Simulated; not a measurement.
input.yaml

```yaml
crystal:
  lattice:
    - [-2.2592229202, 2.2592229202, 1.2335357144]
    - [2.2592229202, -2.2592229202, 1.2335357144]
    - [2.2592229202, 2.2592229202, -1.2335357144]
  atoms:
    - { symbol: Cr, position: [0.0, 0.0, 0.0], spin: 1.5 }
    - { symbol: Cr, position: [0.75, 0.25, 0.5], spin: -1.5 }
hamiltonian:
  xc: r2scan
  pseudopotentials:
    kind: paw
    paw:
      Cr: "pseudopotentials/Cr.paw"
basis:
  ecutwfc: 500
  fft_grid_basis: typed
kpoints:
  mp_grid: { grid: [14, 14, 10], shift: [0, 0, 0] }
magnetization:
  spin_polarized: true
scf:
  occupations: { method: fermi_dirac, width: 0.05 }
relax:
  max_steps: 60
  f_tol: 0.01
  cell: {}
output:
  write_density: true
  write_potential: true
  elf: true
  volumetric_format: npy
```

and its output:

```
Warning: crystal.symmetry: narrowed to the stabiliser of the k-point mesh — unitary ops 8 → 2; excluded 6 operations that carry a point of the 14×14×10 mesh (shift [0, 0, 0]) off the mesh (the run samples exactly the mesh kpoints.mp_grid names, as under crystal.symmetry.detect: false, and its converged state has the mesh's symmetry, not the crystal's; ε∞, the Born charges and the force constants of a linear response (`dielectric:` by the response, `phonons.method: dfpt`) are averaged over those of the crystal's operations that the state keeps within a tolerance, where `mesh_tensors`, `unaveraged_element` or `gamma_mean_max_change_ev_ang2` stands beside them; a row that `dielectric.field_direction` solves alone is averaged likewise, with nothing beside; a Γ-centred mesh of equal divisions is mapped onto itself by every operation and keeps the whole group, as does a half-shifted one under kpoints.further_shifts: images)
Engine: dft, x86_64-unknown-linux-gnu
Pseudopotentials: kind: paw
Pseudopotential: Cr, paw, valence charge 14, recommended cutoff 500 eV (meta_gga) 
Functional definition: r2SCAN
  parameter k0 = 0.174
  parameter k1 = 0.065
  parameter a1 = 4.9479
  exchange = r2scan_x(k0 = k0, k1 = k1, a1 = a1)
  correlation = r2scan_c
Crystal: 2 atoms, lattice volume = 25.184 Å³
Basis set: ecut = 500 eV, 633 PW (Γ), exchange–correlation on 100×100×100 points (64 copies of the dense FFT grid, shifted against one another)
Bands: 20, of which v1, the nominal top of the filled ones, is band 14 counted from 1 (13 counted from 0)
Symmetry: 2 space group operations
k-points: 534 of 1960 (time reversal used)
Non-local potential: Cr, projectors of the file, l = 0: 3, l = 1: 2, l = 2: 3, l = 3: 1
PAW form: soft (Blöchl's): semilocal exchange-correlation on the pseudo side does not see the compensation charge
PAW frozen core: Cr, regenerated for the run's functional (the file was generated under x = pbe(κ = 0.804, μ = 0.2195149727645171), c = pbe(β = 0.06672455060314922))
PAW one-centre angular grid: Cr, 590 points (default); XC on 160 Gauss nodes
Initial density: superposition of atomic densities (chi_scale 0.1, normalization cell)
Starting moments: Σ|m| = 3 μB on 2 of 2 sites
Initial wavefunctions: pseudopotential atomic-orbital guess
Functional: x = r2scan, c = r2scan; τ floored in thin density (d = 2e-4 eV/Å³)
SCF iter   1: F=—  HF=-6766.410504 eV  |F-HF|=—  |Δ(HF+E_count)|=         —  Δρ=9.33e-2 (↑9.33e-2 ↓9.33e-2)  dr2=7.20e0  dr2_τ=2.68e-2  dr2_m=2.84e-2  M=-0.000 μB ∫|m|=2.399 μB  β_m=0.30  ethr=3.10e-3  ⟨swp⟩=3.8  Hψ=76105  notcnv=0  defer=10
Mixer restart at iter 1: flushing history
SCF iter   2: F=—  HF=-6763.824239 eV  |F-HF|=—  |Δ(HF+E_count)|=    2.59e0  Δρ=4.99e-2 (↑4.99e-2 ↓4.99e-2)  dr2=2.18e0  dr2_τ=2.24e-2  dr2_m=1.93e-3  M=-0.000 μB ∫|m|=2.525 μB  β_m=0.30  ethr=3.10e-3  ⟨swp⟩=2.3  Hψ=47955  notcnv=0  defer=430  κ⁻¹=1.0e0(r=1)
SCF iter   3: F=—  HF=-6763.332155 eV  |F-HF|=—  |Δ(HF+E_count)|=   4.92e-1  Δρ=1.80e-2 (↑1.80e-2 ↓1.80e-2)  dr2=1.24e-1  dr2_τ=4.16e-3  dr2_m=1.70e-2  M=-0.000 μB ∫|m|=2.647 μB  β_m=0.30  ethr=3.10e-3  ⟨swp⟩=2.4  Hψ=43655  notcnv=0  defer=396  κ⁻¹=1.5e-2(r=2)
SCF iter   4: F=—  HF=-6763.905612 eV  |F-HF|=—  |Δ(HF+E_count)|=         —  Δρ=8.59e-2 (↑8.59e-2 ↓8.59e-2)  dr2=5.83e-2  dr2_τ=5.28e-2  dr2_m=1.67e0  M=0.000 μB ∫|m|=4.402 μB  β_m=1.00  ethr=4.41e-4  ⟨swp⟩=2.6  Hψ=37940  notcnv=0  defer=340
Mixer restart at iter 4: flushing history
...
SCF iter   9: F=—  HF=-6764.176749 eV  |F-HF|=—  |Δ(HF+E_count)|=   3.79e-6  Δρ=3.62e-5 (↑3.62e-5 ↓3.62e-5)  dr2=9.95e-8  dr2_τ=9.81e-9  dr2_m=3.09e-7  M=0.000 μB ∫|m|=6.789 μB  β_m=0.30  ethr=7.14e-10  ⟨swp⟩=6.0  Hψ=136880  notcnv=0  κ⁻¹=1.3e-6(r=8)
SCF iter  10: F=-6764.176751 eV  HF=-6764.176751 eV  |F-HF|=5.18e-8  |Δ(HF+E_count)|=   1.90e-6  Δρ=8.80e-6 (↑8.80e-6 ↓8.80e-6)  dr2=2.43e-8  dr2_τ=7.38e-10  dr2_m=1.11e-8  M=0.000 μB ∫|m|=6.788 μB  ethr=3.55e-10  ⟨swp⟩=8.6  Hψ=127443  notcnv=0
SCF 10 converged in 10 iterations: F = -6764.176751 eV  dr2 = 2.43e-8
relax step  10: F+E_penalty+E_count = -6764.17675108 eV  Δ(F+E_penalty+E_count) = -9.691e-2 eV  max|allowed force component| = 1.198e-1 eV/Å  Δτ_max = 0.0239 Å  P = +1.292 GPa  Ω = 29.791 Å³  energy of the carried Pulay correction = -2.836e-3 eV  (10 SCF iters, dr2 threshold 2.00e-7 eV, accepted)
Crystal: 2 atoms, lattice volume = 29.261 Å³
Basis set: ecut = 500 eV, 749 PW (Γ), exchange–correlation on 100×100×100 points (64 copies of the dense FFT grid, shifted against one another)
iter 1 solved again at ethr=4.80e-5 eV; its pass at ethr=3.10e-3 eV (dr2=1.34e-2 eV) is discarded
SCF iter   1: F=—  HF=-6764.027551 eV  |F-HF|=—  |Δ(HF+E_count)|=         —  Δρ=1.10e-2 (↑1.10e-2 ↓1.10e-2)  dr2=1.61e-2  dr2_τ=4.97e-2  dr2_m=2.76e-2  M=0.000 μB ∫|m|=6.611 μB  β_m=0.30  ethr=4.80e-5  ⟨swp⟩=2.0  Hψ=130408  notcnv=0
Step cancelled. What follows is not a result of the run: it is the report of the last solve that finished, which converged after 10 SCF iterations.
Magnetization: 0.0000 μB (14.0000 up, 14.0000 down)
Absolute magnetization: 6.7880 μB (∫|ρ↑−ρ↓|, with the PAW one-centre terms)
Spin contamination: 2.9774 ħ² per cell (⟨S²⟩ above its minimum at these occupations)
Per-site moments (μB) at R_I (Å): [(3.0264292459489166, 1.0120735650622255), (-3.026429254025146, 1.0120735650622255)]
Free energy (F): -6764.176751 eV
Harris-Foulkes:  -6764.176751 eV  (|F-HF|=5.18e-8)
Internal energy: -6764.167274 eV  (E = F + TS)
E sigma→0 (E₀):  -6764.172012 eV
Entropy (-TS):   -0.009477 eV (-4.739 meV/atom)
Fermi energy:    14.778063 eV
--- Per-component energies (eV) ---
  E_band       = -436.917373
  E_kinetic    = 686.179719
  E_local      = -2888.315168  (includes V_loc(G=0)·N_el)
  E_nonlocal   = 169.837964
  E_hartree    = 1238.062592
  E_xc         = -272.299751
  E_vxc        = -396.783506  (∫ρ·V_xc dr)
  E_paw        = -2415.201285  (= ΣΔE_a)
  E_vpaw       = -509.651585  (= ΣTr[D̂ρ^β])
  E_aug_tail   = 0.001008  (compensation charges beyond the density's cutoff)
  E_vtau       = 25.696832  (kinetic-family band-sum trace: ∫τ·v_τ [+ j·A + Jᵃ·Aᵃ] dr)
  E_ewald      = -3281.887699
  E_core_change = -0.544655  (= ΣΔE_core)
  E_smearing   = -0.009477  (= −TS)
  E_closure    = 0.000000  (closes the sum)
  Σ components = -6764.176751   (vs F -6764.176751, Δ=0.00e0)
--- Forces (eV/Å), atoms counted from 1 ---
  atom   1  Cr     0.11976087    -0.11976087    -0.00000000
  atom   2  Cr    -0.11976081     0.11976081     0.00000000
  max |Σ_I F_I| component: 6.03e-8 eV/Å
--- Stress (GPa, compression-positive) ---
        1.104136       5.523900      -0.884471
        5.523900       1.104136      -0.884471
       -0.884481      -0.884481       1.373904
  P = ⅓ Tr σ = 1.1941 GPa (11.941 kbar)
--- Band table (eV; the first three rows and the last of 1068) ---
  k-point 0 ↑: bands = ["-61.0147", "-56.8377", "-31.2238", "-31.1462", "-31.1066", "-27.1215", "-26.9301", "-26.7747", "7.0320", "11.0360", "12.3787", "12.7134", "13.6288", "13.9130", "16.0657", "17.3780", "17.5876", "17.9959", "18.5259", "18.6102"]
  k-point 1 ↑: bands = ["-61.0144", "-56.8380", "-31.2215", "-31.1456", "-31.1067", "-27.1261", "-26.9309", "-26.7744", "7.1653", "11.0636", "12.3470", "12.7604", "13.5824", "13.9019", "16.0438", "17.1172", "17.6704", "18.0161", "18.2755", "18.5007"]
  k-point 2 ↑: bands = ["-61.0139", "-56.8387", "-31.2157", "-31.1442", "-31.1071", "-27.1384", "-26.9331", "-26.7739", "7.5547", "11.1154", "12.3073", "12.8494", "13.4733", "13.8563", "15.7362", "16.6158", "17.7861", "17.8073", "18.0427", "18.4130"]
  k-point 533 ↓: bands = ["-61.0057", "-56.8330", "-31.2378", "-31.2212", "-31.1172", "-27.1255", "-26.9908", "-26.7879", "10.9500", "11.2094", "12.9053", "13.9013", "14.2228", "14.3537", "14.4663", "15.4054", "15.4181", "17.8601", "18.1742", "18.6575"]
End of that report.
Error: SIGTERM received: cancelled by the caller after 1 completed SCF iterations
```

The run was cut off at its time limit.

The r2SCAN relaxation behind this (2 atoms in its input) was stopped at its time limit after 30 min of wall time on one thread of Intel Xeon Platinum 8259CL (Skylake/Cascade Lake). Launch command: `dft run input.yaml --threads 1 --pin off --max-ram 3584MiB --backend cpu --events-out ev --progress --plain --runs-dir out`. The host was shared, so the time is rough. The program was a development build.
